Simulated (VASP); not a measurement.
## Na$_{2}$S in VASP 6.6.1, single-point calculation

INCAR

```
LREAL = .TRUE.
ISIF = 2
IBRION = -1
NSW = 0
LCHARG = .FALSE.
NELM = 92
LWAVE = .FALSE.
SIGMA = 0.02
GGA = PE
PREC = Accurate
ENCUT = 520
NELECT = 19
LASPH = .TRUE.
NBANDS = 17
EDIFF = 1E-7
ISMEAR = -1
```

KPOINTS

```
KPOINTS created by Atomic Simulation Environment
0
Gamma
8 8 8
0 0 0
```

POSCAR

```
S  Na
 1.0000000000000000
     0.0000000000000000    3.3205410997999998    3.3205410997999998
     3.3205410997999998    0.0000000000000000    3.3205410997999998
     3.3205410997999998    3.3205410997999998    0.0000000000000000
 S   Na
   1   2
Cartesian
  0.0000000000000000  0.0000000000000000  0.0000000000000000
  1.6602705498999999  1.6602705498999999  1.6602705498999999
  4.9808116496999997  4.9808116496999997  4.9808116496999997
```

The recommended PBE PAW datasets give the neutral cell 20 valence electrons.

Command

```
mpirun -np 1 vasp_std
```

OSZICAR

```
N       E                     dE             d eps       ncg     rms          rms(c)
DAV:   1     0.138366965289E+03    0.13837E+03   -0.94336E+03   986   0.110E+03
DAV:   2     0.826545844262E+00   -0.13754E+03   -0.13367E+03  1068   0.306E+02
DAV:   3    -0.894054661358E+01   -0.97671E+01   -0.96216E+01  1142   0.809E+01
DAV:   4    -0.915452909757E+01   -0.21398E+00   -0.21153E+00  1291   0.128E+01
DAV:   5    -0.915861987865E+01   -0.40908E-02   -0.40902E-02  1250   0.174E+00    0.206E+00
DAV:   6    -0.954984602944E+01   -0.39123E+00   -0.72475E-02  1165   0.269E+00    0.123E+00
DAV:   7    -0.961453582617E+01   -0.64690E-01   -0.74778E-01  1046   0.334E+00    0.109E+00
DAV:   8    -0.955465851441E+01    0.59877E-01   -0.74771E-02  1074   0.133E+00    0.702E-01
DAV:   9    -0.954435327926E+01    0.10305E-01   -0.15764E-02  1055   0.483E-01    0.538E-01
DAV:  10    -0.953670204310E+01    0.76512E-02   -0.29712E-02  1240   0.613E-01    0.420E-01
DAV:  11    -0.953687277904E+01   -0.17074E-03   -0.82638E-04  1084   0.179E-01    0.967E-02
DAV:  12    -0.953690312265E+01   -0.30344E-04   -0.40105E-05  1069   0.331E-02    0.292E-02
DAV:  13    -0.953690579960E+01   -0.26770E-05   -0.12486E-05  1113   0.155E-02    0.319E-03
DAV:  14    -0.953690831205E+01   -0.25124E-05   -0.55724E-06  1049   0.874E-03    0.755E-03
DAV:  15    -0.953690811509E+01    0.19696E-06   -0.17943E-07  1263   0.244E-03    0.687E-04
DAV:  16    -0.953690808759E+01    0.27501E-07   -0.19198E-08   845   0.716E-04
   1 F= -.95369081E+01 E0= -.95302181E+01  d E =-.133800E-01
```

Standard output (part)

```
POSCAR found type information on POSCAR S Na
 POSCAR found :  2 types and       3 ions
|     You have a (more or less) 'small supercell' and for smaller cells       |
|     it is recommended to use the reciprocal-space projection scheme!        |
|     The real-space optimization is not efficient for small cells and it     |
|     is also less accurate ...                                               |
|     Therefore, set LREAL=.FALSE. in the INCAR file.                         |
|     The real-space projection scheme for the treatment of the non-local     |
|     real-space optimization of all non-local projectors! BE WARNED that     |
|     a calculation using the real-space projection scheme together with      |
|     non-local projectors which were not real-space optimized (according     |
|     to the plane-wave cutoff used in this calculation) might give more      |
|     or less inaccurate results. I hope you know what you are doing.         |
 LDA part: xc-table for (Slater+PW92), standard interpolation
 POSCAR, INCAR and KPOINTS ok, starting setup
 WAVECAR not read
 entering main loop
 the old and the new charge density differ
    0.206E+00
```

From OUTCAR

```
k-points           NKPTS =     29   k-points in BZ     NKDIM =     29   number of bands    NBANDS=     17

   NELECT =      19.0000    total number of electrons

   dimension x,y,z NGX =    36 NGY =   36 NGZ =   36
   dimension x,y,z NGXF=    72 NGYF=   72 NGZF=   72

  energy-cutoff  :      520.00
  volume of cell :       73.22
      direct lattice vectors                 reciprocal lattice vectors
     0.000000000  3.320541100  3.320541100    -0.150577868  0.150577868  0.150577868
     3.320541100  0.000000000  3.320541100     0.150577868 -0.150577868  0.150577868
     3.320541100  3.320541100  0.000000000     0.150577868  0.150577868 -0.150577868

 k-points in reciprocal lattice and weights: KPOINTS created by Atomic Simulation Env
   0.00000000  0.00000000  0.00000000       0.002
   0.12500000  0.00000000  0.00000000       0.016
   0.25000000  0.00000000  0.00000000       0.016
   0.37500000  0.00000000  0.00000000       0.016
   0.50000000  0.00000000  0.00000000       0.008
   0.12500000  0.12500000  0.00000000       0.012
   0.25000000  0.12500000  0.00000000       0.047
   0.37500000  0.12500000  0.00000000       0.047
   ...

 E-fermi :  -0.8816

 k-point     1 :       0.0000    0.0000    0.0000
  band No.  band energies     occupation
      1     -21.8964      2.00000
      2     -21.8964      2.00000
      3     -21.8964      2.00000
      4     -21.8509      2.00000
      5     -21.8509      2.00000
      6     -21.8509      2.00000
      7     -11.0291      2.00000
      8      -0.7462      0.00230
      9      -0.7462      0.00230
     10      -0.7462      0.00230
     11       2.9527      0.00000
     12       7.9079      0.00000
     13       7.9079      0.00000
     14       7.9079      0.00000
     15       9.4924      0.00000
     16       9.4924      0.00000
     17      11.8208      0.00000

 k-point     2 :       0.1250    0.0000    0.0000
  band No.  band energies     occupation
      1     -21.8953      2.00000
      2     -21.8948      2.00000
      3     -21.8948      2.00000
      4     -21.8536      2.00000
      5     -21.8528      2.00000
      6     -21.8527      2.00000
      7     -11.0057      2.00000
      8      -0.9697      1.97589
      9      -0.7613      0.00489
     10      -0.7613      0.00489
     11       3.3101      0.00000
     12       7.6791      0.00000
     13       8.0043      0.00000
     14       8.0043      0.00000
     15       9.2175      0.00000
     16       9.2175      0.00000
     17      11.4025      0.00000

 k-point     3 :       0.2500    0.0000    0.0000
  band No.  band energies     occupation
      1     -21.8920      2.00000
      2     -21.8901      2.00000
      3     -21.8901      2.00000
      4     -21.8606      2.00000
      5     -21.8579      2.00000
      6     -21.8579      2.00000
      7     -10.9483      2.00000
      8      -1.4071      2.00000
      9      -0.7970      0.02878
     10      -0.7970      0.02878
     11       4.0866      0.00000
     12       7.2301      0.00000
     13       7.9386      0.00000
     14       7.9386      0.00000
     15       9.3224      0.00000
     16       9.3224      0.00000
     17      10.8607      0.00000

 ...

  Total       -4.4342124     -4.4342124     -4.4342124     -0.0000000     -0.0000000     -0.0000000
  in kB      -97.0220614    -97.0220614    -97.0220614     -0.0000000     -0.0000000     -0.0000000
  external PRESSURE =     -97.0220614 kB  Pullay stress =       0.0000000 kB

 POSITION                                       TOTAL-FORCE (eV/Angst)
 -----------------------------------------------------------------------------------
      0.00000      0.00000      0.00000        -0.000000     -0.000000      0.000000
      1.66027      1.66027      1.66027        -0.000000     -0.000000     -0.000000
      4.98081      4.98081      4.98081         0.000000      0.000000      0.000000
 -----------------------------------------------------------------------------------
    total drift:                                0.000000      0.000000      0.000000

  FREE ENERGIE OF THE ION-ELECTRON SYSTEM (eV)
  ---------------------------------------------------
  free  energy   TOTEN  =        -9.5369080876 eV

  energy  without entropy=       -9.5235280517  energy(sigma->0) =       -9.53021807
```

It converged. Results: pressure -9.7 GPa.

The cell is charged and sits in a uniform background.

On sound settings PBE gives a gap of 2.34 eV on its mesh and a pressure of -0.9 GPa for the intended cell.

The run took about 37 s on one core of a shared host (Intel Xeon Platinum 8488C) and held 0.2 GiB at most.
